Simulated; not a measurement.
**Relaxing palladium (hcp)**

Method: DFT, PBE, plane waves (420 eV) with PAW, scalar-relativistic.

k-point mesh 13×13×7, Fermi-Dirac smearing 0.1 eV, no spin polarisation. Cell and atoms relax.

Starting structure:

```yaml
crystal:
  lattice:
    - [2.7505001182, 0.0, 0.0]
    - [-1.3752500591, 2.3820029755, 0.0]
    - [0.0, 0.0, 4.4915666931]
  atoms:
    - { symbol: Pd, position: [0.3333333333, 0.6666666667, 0.25] }
    - { symbol: Pd, position: [0.6666666667, 0.3333333333, 0.75] }
hamiltonian:
  xc: pbe
  pseudopotentials:
    kind: paw
    paw:
      Pd: "pseudopotentials/Pd.paw"
basis:
  ecutwfc: 420
  fft_grid_basis: typed
kpoints:
  mp_grid: { grid: [13, 13, 7], shift: [0, 0, 0] }
magnetization:
  spin_polarized: false
scf:
  occupations: { method: fermi_dirac, width: 0.1 }
relax:
  max_steps: 60
  f_tol: 0.01
  cell: {}
```

**Question.** What cell does the relaxation end in?

**Answer.** P6_3/mmc with a = 2.776 Å, c = 4.626 Å (c/a = 1.666); 15.44 Å³ per atom against 14.71 at the start (4.9 %).

**Question.** How much energy does the relaxation gain?

**Answer.** 20.9 meV per atom.

Time and hardware: the PBE relaxation behind this (2 atoms in its input) took 35 s on one thread (processor not recorded). The program was a development build.
